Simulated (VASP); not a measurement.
The system is HgI2.

```
CELL_PARAMETERS angstrom
0.00000 3.83937 3.83937
3.83937 0.00000 3.83937
3.83937 3.83937 0.00000
ATOMIC_POSITIONS crystal
Hg 0.00000 0.00000 0.00000
I 0.25000 0.25000 0.25000
I 0.75000 0.75000 0.75000
```

The cell was built by a generator and needn't be a form met in nature.

Base run:

| Property | Result |
| --- | --- |
| Program | VASP 6.6.1 |
| Functional | PBE |
| Potentials or basis | VASP PAW PBE potentials, release 64 (Hg, I) |
| Cutoff | 520 eV |
| k mesh | 6 × 6 × 6 |
| Occupations | fermi-dirac, width 0.02 eV |
| Spin | no spin polarisation |

Its results: band gap on the k mesh none (metal or under the smearing width); pressure 0.6 GPa.

Problem. The run is repeated on the same cell with these changes: functional from PBE to r2SCAN; further incar settings from ALGO = Normal; EDIFF = 1e-07; NBANDS = 20 to ALGO = Normal; EDIFF = 1e-06; NBANDS = 20. What comes out?

Solution. Band gap on the k mesh none (metal or under the smearing width); pressure 0.1 GPa.

Caveats: the PAW data sets were made with another functional, which shifts forces and pressure a little (some runs).

Wall times with 3 atoms in the input: PBE single point, 30 s; r2SCAN single point, 88 s. They ran on one MPI rank of Intel Xeon Platinum 8559C (Emerald Rapids). Launch command: `mpirun -np 1 vasp_std > vasp.out`. This isn't a like-for-like benchmark. The hosts were shared with other jobs.
